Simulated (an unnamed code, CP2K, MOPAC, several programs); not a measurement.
Energy against volume for an ordered 4-atom cell of Sr₂TeS on the rocksalt lattice (R-3m), at fixed shape and fractional coordinates, computed by several methods (PBE and r2SCAN, where shown, with plane waves in the unnamed code); the cell shown is that of r2SCAN. With free coordinates or axes held, a curve is too stiff, and on another method's shape its minimum isn't the method's own volume. Space group R-3m (No. 166), trigonal; conventional cell a = 4.493 Å, c = 22.203 Å, 32.35 Å³ an atom. S has 6 Sr at 3.09 Å; Te has 6 Sr at 3.29 Å; Sr has 3 S at 3.09 Å and 3 Te at 3.29 Å. No spin polarisation and no zero-point or thermal motion; the cell was built from a prototype and may be hypothetical. Energies count from each curve's lowest point; fits are third-order Birch-Murnaghan.

```
S Te Sr
1.0
     2.24653    1.29703    7.40094
    -2.24653    1.29703    7.40094
     0.00000   -2.59407    7.40094
S Te Sr
1 1 2
Direct
  0.00000 0.00000 0.00000
  0.50000 0.50000 0.50000
  0.25778 0.25778 0.25778
  0.74222 0.74222 0.74222
```

PBE, on the shape of its own relaxed cell:
```
V (Å³/atom)  E (meV/atom)
     30.567         16.40
     31.543          3.97
     32.518          0.00
     33.494          3.25
     34.469         12.66
```
V₀ = 32.54 Å³ an atom and B₀ = 39 GPa.

PBE/DZVP (CP2K), on the shape of the cell shown:

| V (Å³/atom) | E (meV/atom) |
| --- | --- |
| 28.466 | 87.88 |
| 30.407 | 22.81 |
| 32.348 | 0.00 |
| 34.288 | 8.00 |
| 36.229 | 38.54 |

V₀ = 32.73 Å³ an atom and B₀ = 40 GPa.

Question: light PBE (260 eV, its own mesh), on the shape of the cell shown, gives

| V (Å³/atom) | E (meV/atom) |
| --- | --- |
| 29.760 | 35.85 |
| 31.054 | 8.98 |
| 32.348 | 0.00 |
| 33.641 | 4.90 |
| 34.935 | 18.29 |
| 36.229 | 40.43 |

What equilibrium volume and bulk modulus follow?

Answer: V₀ = 32.51 Å³ an atom and B₀ = 40 GPa.

PM7 (MOPAC), on the shape of the cell shown, as a cluster of 108 atoms at the zone centre:
```
V (Å³/atom)  E (meV/atom)
     28.466          0.00
     30.407        191.42
     32.348        416.16
     34.288        644.48
     36.229        820.91
```
The lowest point is an end point, so the minimum isn't bracketed.

PBE/SZV (CP2K), on the shape of the cell shown:

| V (Å³/atom) | E (meV/atom) |
| --- | --- |
| 28.466 | 289.36 |
| 30.407 | 151.19 |
| 32.348 | 66.23 |
| 34.288 | 19.50 |
| 36.229 | 0.00 |

The lowest point is an end point, so the minimum isn't bracketed.

Wall-clock times, where recorded: PBE single point in the unnamed code (11 runs, 4 atoms), 0.88 to 4.2 s each on 2 threads. They ran on Arm Neoverse V1. Each time covers all that its run computed. The hosts were shared with other jobs. The unnamed code was a development build.
